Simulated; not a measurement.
All cells: G0W0@PBE, full frequency by contour deformation, hard PAW set made for 700 eV, band sums completed; response cutoff 200 eV, empty bands to 110 eV before completion, primitive cells on a 4×4×4 mesh, no spin-orbit coupling. Band edges are those of the mesh. The build that completes the sums treats q → 0 its own way. The mesh is coarse, the sums aren't at the basis limit and many cells are compressed or hypothetical, so the values aren't those of the ambient crystals.

(1) Order these cells by the G0W0 gap between the Kohn-Sham band edges, smallest first.
A.
```
CELL_PARAMETERS angstrom
0.00000 3.03300 3.03300
3.03300 0.00000 3.03300
3.03300 3.03300 0.00000
ATOMIC_POSITIONS crystal
O 0.00000 0.00000 0.00000
Rb 0.25000 0.25000 0.25000
Rb 0.75000 0.75000 0.75000
```
B.
```
B N
1.0
     0.00000    1.74665    1.74665
     1.74665    0.00000    1.74665
     1.74665    1.74665    0.00000
B N
1 1
Direct
  0.00000 0.00000 0.00000
  0.25000 0.25000 0.25000
```
C.
```xyz
2
Lattice="0.0000 3.2600 3.2600 3.2600 0.0000 3.2600 3.2600 3.2600 0.0000" Properties=species:S:1:pos:R:3 pbc="T T T"
K     0.0000    0.0000    0.0000
Br    3.2600    3.2600    3.2600
```
D.
```
Rh Li O
1.0
     1.45715    0.84129    4.56767
    -1.45715    0.84129    4.56767
     0.00000   -1.68257    4.56767
Rh Li O
1 1 2
Direct
  0.00000 0.00000 0.00000
  0.50000 0.50000 0.50000
  0.25000 0.25000 0.25000
  0.75000 0.75000 0.75000
```
E.
```
Ti O
1.0
     0.00000    2.33048    2.33048
     2.33048    0.00000    2.33048
     2.33048    2.33048    0.00000
Ti O
1 2
Direct
  0.00000 0.00000 0.00000
  0.25000 0.25000 0.25000
  0.75000 0.75000 0.75000
```

Answers

(1) E (2.54 eV), D (2.89 eV), A (4.21 eV), B (6.59 eV), C (7.30 eV).

This ran on a trial build of the method. Model cells at fixed atoms, which needn't be the relaxed known crystals.
